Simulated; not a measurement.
Method: DFT PBE, scalar-relativistic, plane waves, PAW. Settings: cutoff 420 eV, Γ-centred meshes spaced at most about 0.3 Å⁻¹ (2π included), Gaussian smearing. No spin polarisation in the final relaxations.

All energies are static (0 K, no zero-point motion).

Two forms of MgZn₂S₃ were relaxed alike.

A.

```cif
data_structure
_symmetry_space_group_name_H-M 'I4/mmm'
_symmetry_Int_Tables_number 139
_cell_length_a 3.6425
_cell_length_b 3.6425
_cell_length_c 15.4340
_cell_angle_alpha 90.000
_cell_angle_beta 90.000
_cell_angle_gamma 90.000
_cell_volume 204.78
loop_
_atom_site_label
_atom_site_type_symbol
_atom_site_symmetry_multiplicity
_atom_site_Wyckoff_symbol
_atom_site_fract_x
_atom_site_fract_y
_atom_site_fract_z
_atom_site_occupancy
Mg1 Mg 2 b 0.50000 0.50000 0.00000 1
Zn1 Zn 4 e 0.50000 0.50000 0.33193 1
S1 S 2 a 0.00000 0.00000 0.00000 1
S2 S 4 e 0.50000 0.50000 0.16930 1
```

B.

```cif
data_structure
_symmetry_space_group_name_H-M 'P3m1'
_symmetry_Int_Tables_number 156
_cell_length_a 3.9061
_cell_length_b 3.9061
_cell_length_c 9.5901
_cell_angle_alpha 90.000
_cell_angle_beta 90.000
_cell_angle_gamma 120.000
_cell_volume 126.72
loop_
_atom_site_label
_atom_site_type_symbol
_atom_site_symmetry_multiplicity
_atom_site_Wyckoff_symbol
_atom_site_fract_x
_atom_site_fract_y
_atom_site_fract_z
_atom_site_occupancy
Mg1 Mg 1 a 0.00000 0.00000 0.99998 1
Zn1 Zn 1 c 0.66667 0.33333 0.33743 1
Zn2 Zn 1 b 0.33333 0.66667 0.66207 1
S1 S 1 c 0.66667 0.33333 0.09164 1
S2 S 1 b 0.33333 0.66667 0.41644 1
S3 S 1 a 0.00000 0.00000 0.74243 1
```

Question: Which form is favoured at zero pressure, and by what margin per atom?

Answer: B is lower, by 203 meV/atom. A has Mg and Zn ordered on rock salt sites, space group I4/mmm (No. 139), 17.1 Å³/atom and a gap of 0.42 eV on its mesh; B has Mg and Zn ordered on zinc blende sites, space group P3m1 (No. 156), 21.1 Å³/atom and a gap of 2.23 eV. Counting S atoms around Mg and Zn (those within 1.25 times the shortest such distance or 1.15 times the sum of covalent radii, 1.27 where that leaves under three), A has Mg 6, Zn 6 and B has Mg 4, Zn 4. The lower one is the more open, so pressure narrows the difference. Both come from invented guesses.

Kohn–Sham gaps at this level usually fall short of measured ones. Cells relaxed within their symmetry can be saddle points.

Of two of the runs behind this (PBE cell relaxation; inputs of 6 atoms), the shorter took 72 s of wall time and the longer 4.5 min, on one thread of Arm Neoverse V1. Launch command: `dft run input.yaml --threads 1 --pin off --max-ram 2560MiB --backend cpu --events-out ev --progress --plain --runs-dir out`. The hosts were shared, and the program was a development build.
